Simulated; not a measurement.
# InCl: pressure against volume, part 2 of 2

Aim: scale the cell of InCl up and down at fixed shape and fractional positions, and get the equilibrium volume and bulk modulus with LAPW, PAW and all-electron datasets made for the crystal.

DFT PBE; a cell built from a prototype (zincblende type), not taken from measurement. «Crystal datasets» are all-electron PAW datasets made for this crystal. The steps go on from the part before.

## 7. Volume × 1.02, LAPW

File input.yaml:

```yaml
crystal:
  lattice:
    - [0.0, 3.5957234322, 3.5957234322]
    - [3.5957234322, 0.0, 3.5957234322]
    - [3.5957234322, 3.5957234322, 0.0]
  atoms:
    - { symbol: In, position: [0.0, 0.0, 0.0] }
    - { symbol: Cl, position: [0.25, 0.25, 0.25] }
kpoints:
  mp_grid: { grid: [10, 10, 10] }
scf:
  occupations: { method: fermi_dirac, width: 0.05 }
hamiltonian:
  xc: pbe
  pseudopotentials: { kind: all_electron, lapw: { basis_error: 0.00025 } }
output:
  forces: true
  stress: true
  eigenvalues: true
```

Started as:

```
dft run input.yaml --threads 1 --pin off --max-ram 2048MiB --backend cpu --events-out ev --progress --plain --runs-dir out
```

The program printed (excerpt; [...] marks lines left out):

```text
LAPW: plane waves up to 7.073 Å⁻¹, error target 2.5e-4 eV per atom; small_component_spin mean_spin; Cl in spheres of 1.429 Å, 15 of its electrons in bands, Dirac shells []; In in spheres of 1.685 Å, 21 of its electrons in bands, Dirac shells []
[...]
Pseudopotentials: kind: all_electron
Pseudopotential: In, LAPW, valence charge 21, Koelling and Harmon's equation, gaussian nucleus
Pseudopotential: Cl, LAPW, valence charge 15, Koelling and Harmon's equation, gaussian nucleus
Functional definition: PBE
[...]
Crystal: 2 atoms, lattice volume = 92.980 Å³
Basis set: ecut = 190.60779991501525 eV, 537 PW (Γ), exchange–correlation at level 2
Bands: 22, of which v1, the nominal top of the filled ones, is band 18 counted from 1 (17 counted from 0)
Symmetry: 24 space group operations
Space group: F-43m (ITA 216), of the structure as read, at distance tolerance 4.5e-5 Å
k-points: 47 of 1000 (time reversal used)
[...]
SCF iter   1: F=—  HF=-172605.989160 eV  |F-HF|=—  |Δ(HF+E_count)|=         —  Δρ=1.85e-2  dr2=9.56e-1  ethr=2.66e-3  ⟨swp⟩=2.0  Hψ=6555  notcnv=0
[...]
the basis was enlarged: its passes take 182.1 KiB over the memory plan, 1 of 1 planned eigensolver slots
[...]
SCF iter   7: F=-172605.497658 eV  HF=-172605.497658 eV  |F-HF|=6.43e-8  |Δ(HF+E_count)|=   2.17e-6  Δρ=3.97e-6  dr2=2.60e-8  ethr=2.35e-8  ⟨swp⟩=2.0  Hψ=3102  notcnv=0
[...]
SCF converged after 7 iterations
Free energy (F): -172605.497658 eV
[...]
E sigma→0 (E₀):  -172605.497658 eV
Fermi energy:    3.318681 eV
[...]
--- Forces (eV/Å), atoms counted from 1 ---
  atom   1  In     0.00000000    -0.00000000    -0.00000000
  atom   2  Cl    -0.00000000     0.00000000     0.00000000
[...]
--- Stress (GPa, compression-positive) ---
       -0.228557      -0.000000       0.000000
       -0.000000      -0.228557       0.000000
        0.000000       0.000000      -0.228557
  P = ⅓ Tr σ = -0.2286 GPa (-2.286 kbar)
--- Band table (eV; the first three rows and the last of 47) ---
[... band rows left out ...]
[...]
```

Wall time 13 s (1 thread, shared host).

This run gives: pressure -0.23 GPa; gap on the k mesh 2.56 eV.

## 8. Volume × 1.02, PAW

input.yaml, as its differences from that of step 7:

```diff
@@ -14,3 +14,3 @@
   xc: pbe
-  pseudopotentials: { kind: all_electron, lapw: { basis_error: 0.00025 } }
+  pseudopotentials: { kind: paw }
 output:
@@ -19 +19,2 @@
   eigenvalues: true
+  efg: { contact_densities: true }
```

Started as:

```
dft run input.yaml --threads 1 --pin off --max-ram 2048MiB --backend cpu --events-out ev --progress --plain --runs-dir out
```

The program printed (excerpt; [...] marks lines left out):

```text
In: output.efg is read without spin–orbit coupling, which moves field gradients at and beside such atoms by some per cent and up to a factor of two; PAW files take it under magnetization.noncollinear and magnetization.spin_orbit
[...]
[... 4 set-up lines as earlier in the session ...]
[...]
Crystal: 2 atoms, lattice volume = 92.980 Å³
Basis set: ecut = 420 eV, 1837 PW (Γ), exchange–correlation on 72×72×72 points (8 copies of the dense FFT grid, shifted against one another)
Bands: 14, of which v1, the nominal top of the filled ones, is band 10 counted from 1 (9 counted from 0)
[... 2 set-up lines as earlier in the session ...]
[...]
--- Forces (eV/Å), atoms counted from 1 ---
  atom   1  In    -0.00000000     0.00000000    -0.00000000
  atom   2  Cl     0.00000000    -0.00000000     0.00000000
[...]
--- Stress (GPa, compression-positive) ---
       -0.228633       0.000000      -0.000000
        0.000000      -0.228633       0.000000
       -0.000000       0.000000      -0.228633
  P = ⅓ Tr σ = -0.2286 GPa (-2.286 kbar)
--- PAW observables at the nuclei: V_zz in 10²¹ V/m², potentials from the cell's mean, atoms counted from 1 ---
  atom   1  In V_zz =    -0.000000   η = 0.0000   by run symmetry: forbidden
            electrostatic potential = -7930.134154 V   contact ρ = 1133167.246170 e/Å³
  atom   2  Cl V_zz =    -0.000000   η = 0.0000   by run symmetry: forbidden
            electrostatic potential = -1771.775617 V   contact ρ = 24097.139691 e/Å³
--- Band table (eV; the first three rows and the last of 47) ---
  k-point 0: bands = ["-12.8181", "-12.2770", "-12.2770", "-12.2770", "-12.2682", "-12.2682", "-1.7645", "-1.0126", "-1.0126", "-1.0126", "5.2366", "5.2366", "5.2366", "7.7392"]
[...]
```

Wall time 4.4 s (1 thread, shared host).

Result: pressure -0.23 GPa; gap on the k mesh 2.56 eV.

## 9. Volume × 1.06, LAPW

File input.yaml:

```yaml
crystal:
  lattice:
    - [0.0, 3.6421249814, 3.6421249814]
    - [3.6421249814, 0.0, 3.6421249814]
    - [3.6421249814, 3.6421249814, 0.0]
  atoms:
    - { symbol: In, position: [0.0, 0.0, 0.0] }
    - { symbol: Cl, position: [0.25, 0.25, 0.25] }
kpoints:
  mp_grid: { grid: [10, 10, 10] }
scf:
  occupations: { method: fermi_dirac, width: 0.05 }
hamiltonian:
  xc: pbe
  pseudopotentials: { kind: all_electron, lapw: { basis_error: 0.00025 } }
output:
  forces: true
  stress: true
  eigenvalues: true
```

Started as:

```
dft run input.yaml --threads 1 --pin off --max-ram 2048MiB --backend cpu --events-out ev --progress --plain --runs-dir out
```

The program printed (excerpt; [...] marks lines left out):

```text
LAPW: plane waves up to 6.975 Å⁻¹, error target 2.5e-4 eV per atom; small_component_spin mean_spin; Cl in spheres of 1.451 Å, 15 of its electrons in bands, Dirac shells []; In in spheres of 1.703 Å, 21 of its electrons in bands, Dirac shells []
[...]
[... 4 set-up lines as earlier in the session ...]
[...]
Crystal: 2 atoms, lattice volume = 96.626 Å³
Basis set: ecut = 185.38075502902237 eV, 537 PW (Γ), exchange–correlation at level 2
Bands: 22, of which v1, the nominal top of the filled ones, is band 18 counted from 1 (17 counted from 0)
[... 1 set-up line as earlier in the session ...]
Space group: F-43m (ITA 216), of the structure as read, at distance tolerance 4.6e-5 Å
k-points: 47 of 1000 (time reversal used)
[...]
SCF iter   1: F=—  HF=-172606.016816 eV  |F-HF|=—  |Δ(HF+E_count)|=         —  Δρ=1.84e-2  dr2=1.00e0  ethr=2.79e-3  ⟨swp⟩=2.0  Hψ=6554  notcnv=0
[...]
the basis was enlarged: its passes take 183.4 KiB over the memory plan, 1 of 1 planned eigensolver slots
[...]
SCF iter   7: F=-172605.487629 eV  HF=-172605.487629 eV  |F-HF|=7.21e-8  |Δ(HF+E_count)|=   2.33e-6  Δρ=4.10e-6  dr2=2.04e-8  ethr=2.60e-8  ⟨swp⟩=2.0  Hψ=3102  notcnv=0
[...]
SCF converged after 7 iterations
Free energy (F): -172605.487629 eV
[...]
E sigma→0 (E₀):  -172605.487629 eV
Fermi energy:    2.993539 eV
[...]
--- Forces (eV/Å), atoms counted from 1 ---
  atom   1  In     0.00000000    -0.00000000    -0.00000000
  atom   2  Cl    -0.00000000     0.00000000     0.00000000
[...]
--- Stress (GPa, compression-positive) ---
       -0.637408       0.000000      -0.000000
        0.000000      -0.637408       0.000000
       -0.000000       0.000000      -0.637408
  P = ⅓ Tr σ = -0.6374 GPa (-6.374 kbar)
--- Band table (eV; the first three rows and the last of 47) ---
[... band rows left out ...]
[...]
```

Wall time 17 s (1 thread, shared host).

Read from it: pressure -0.64 GPa; gap on the k mesh 2.66 eV.

## 10. Volume × 1.06, PAW

input.yaml, as its differences from that of step 9:

```diff
@@ -14,3 +14,3 @@
   xc: pbe
-  pseudopotentials: { kind: all_electron, lapw: { basis_error: 0.00025 } }
+  pseudopotentials: { kind: paw }
 output:
@@ -19 +19,2 @@
   eigenvalues: true
+  efg: { contact_densities: true }
```

Started as:

```
dft run input.yaml --threads 1 --pin off --max-ram 2048MiB --backend cpu --events-out ev --progress --plain --runs-dir out
```

The program printed (excerpt; [...] marks lines left out):

```text
In: output.efg is read without spin–orbit coupling, which moves field gradients at and beside such atoms by some per cent and up to a factor of two; PAW files take it under magnetization.noncollinear and magnetization.spin_orbit
[...]
[... 4 set-up lines as earlier in the session ...]
[...]
Crystal: 2 atoms, lattice volume = 96.626 Å³
Basis set: ecut = 420 eV, 1917 PW (Γ), exchange–correlation on 72×72×72 points (8 copies of the dense FFT grid, shifted against one another)
Bands: 14, of which v1, the nominal top of the filled ones, is band 10 counted from 1 (9 counted from 0)
[... 2 set-up lines as earlier in the session ...]
[...]
--- Forces (eV/Å), atoms counted from 1 ---
  atom   1  In    -0.00000000     0.00000000     0.00000000
  atom   2  Cl     0.00000000    -0.00000000    -0.00000000
[...]
--- Stress (GPa, compression-positive) ---
       -0.637537       0.000000      -0.000000
       -0.000000      -0.637537       0.000000
        0.000000       0.000000      -0.637537
  P = ⅓ Tr σ = -0.6375 GPa (-6.375 kbar)
--- PAW observables at the nuclei: V_zz in 10²¹ V/m², potentials from the cell's mean, atoms counted from 1 ---
  atom   1  In V_zz =    +0.000000   η = 0.0000   by run symmetry: forbidden
            electrostatic potential = -7929.780519 V   contact ρ = 1133167.163636 e/Å³
  atom   2  Cl V_zz =    -0.000000   η = 0.0000   by run symmetry: forbidden
            electrostatic potential = -1771.549086 V   contact ρ = 24096.966548 e/Å³
--- Band table (eV; the first three rows and the last of 47) ---
  k-point 0: bands = ["-12.9589", "-12.5788", "-12.5788", "-12.5788", "-12.5724", "-12.5724", "-2.0477", "-1.1761", "-1.1761", "-1.1761", "4.9290", "4.9290", "4.9290", "7.3588"]
[...]
```

Wall time 4.4 s (1 thread, shared host).

This run gives: pressure -0.64 GPa; gap on the k mesh 2.66 eV.

## 11. Volume × 1.06, crystal datasets

input.yaml, as its differences from that of step 10:

```diff
@@ -14,3 +14,3 @@
   xc: pbe
-  pseudopotentials: { kind: paw }
+  pseudopotentials: { kind: all_electron, datasets: crystal }
 output:
```

Started as:

```
dft run input.yaml --threads 1 --pin off --max-ram 2048MiB --backend cpu --events-out ev --progress --plain --runs-dir out
```

The program printed (excerpt; [...] marks lines left out):

```text
[...]
In: output.efg is read without spin–orbit coupling, which moves field gradients at and beside such atoms by some per cent and up to a factor of two; PAW files take it under magnetization.noncollinear and magnetization.spin_orbit
[...]
[... 4 set-up lines as earlier in the session ...]
[...]
Crystal: 2 atoms, lattice volume = 96.626 Å³
Basis set: ecut = 240 eV, 869 PW (Γ), exchange–correlation on 54×54×54 points (8 copies of the dense FFT grid, shifted against one another)
Bands: 14, of which v1, the nominal top of the filled ones, is band 10 counted from 1 (9 counted from 0)
[... 1 set-up line as earlier in the session ...]
[...]
--- Forces (eV/Å), atoms counted from 1 ---
  atom   1  In    -0.00000000     0.00000000     0.00000000
  atom   2  Cl     0.00000000    -0.00000000     0.00000000
[...]
--- Stress (GPa, compression-positive) ---
       -0.638107       0.000000      -0.000000
        0.000000      -0.638107       0.000000
       -0.000000       0.000000      -0.638107
  P = ⅓ Tr σ = -0.6381 GPa (-6.381 kbar)
--- PAW observables at the nuclei: V_zz in 10²¹ V/m², potentials from the cell's mean, atoms counted from 1 ---
  atom   1  In V_zz =    -0.000000   η = 0.0000   by run symmetry: forbidden
            electrostatic potential = -7929.738098 V   contact ρ = 1133108.247518 e/Å³
  atom   2  Cl V_zz =    +0.000000   η = 0.0000   by run symmetry: forbidden
            electrostatic potential = -1771.497037 V   contact ρ = 24121.813693 e/Å³
--- Band table (eV; the first three rows and the last of 47) ---
  k-point 0: bands = ["-11.9266", "-11.5498", "-11.5498", "-11.5498", "-11.5434", "-11.5434", "-1.0151", "-0.1439", "-0.1439", "-0.1439", "5.9614", "5.9614"]
[...]
```

It took 6.1 s on 1 thread, shared host.

This run gives: pressure -0.64 GPa; gap on the k mesh 2.66 eV.

## 12. Fits

The rows at scale 1 come from earlier runs of the unscaled cell with the same settings.

| method | volume (Å³/atom) | F above the lowest (meV/atom) | pressure (GPa) | gap on the k mesh (eV) |
| --- | --- | --- | --- | --- |
| LAPW | 42.866 | 7.4 | 0.91 | 2.31 |
| LAPW | 44.667 | 0.8 | 0.28 | 2.44 |
| LAPW | 45.578 | 0.0 | 0.01 | 2.50 |
| LAPW | 46.490 | 0.6 | -0.23 | 2.56 |
| LAPW | 48.313 | 5.6 | -0.64 | 2.66 |
| PAW | 42.866 | 7.4 | 0.91 | 2.31 |
| PAW | 44.667 | 0.8 | 0.28 | 2.44 |
| PAW | 45.578 | 0.0 | 0.01 | 2.50 |
| PAW | 46.490 | 0.6 | -0.23 | 2.56 |
| PAW | 48.313 | 5.6 | -0.64 | 2.66 |
| crystal datasets | 42.866 | – | 0.91 | 2.31 |
| crystal datasets | 45.578 | – | 0.01 | 2.50 |
| crystal datasets | 48.313 | – | -0.64 | 2.66 |

## 13. Summary of results

What follows sums up all 2 parts.

| quantity | value |
| --- | --- |
| equilibrium volume (LAPW) | 45.625 Å³/atom |
| bulk modulus (LAPW) | 12.7 GPa |
| its pressure derivative (LAPW) | 4.6 |
| equilibrium volume (PAW) | 45.625 Å³/atom |
| bulk modulus (PAW) | 12.7 GPa |
| its pressure derivative (PAW) | 4.6 |

A third-order Birch-Murnaghan fit to the LAPW pressures puts zero pressure at 45.62 Å³/atom, +0.1 % from the given cell, with a bulk modulus of 12.7 GPa. PAW's volume lies less than 0.01 % and its modulus less than 0.1 % from LAPW's. The gap goes from 2.31 eV at the smallest volume to 2.66 eV at the largest. No thermal or zero-point expansion is included.

The gaps are Kohn-Sham values of a semilocal functional, not quasiparticle or optical gaps. Such gaps usually fall short of the measured ones.
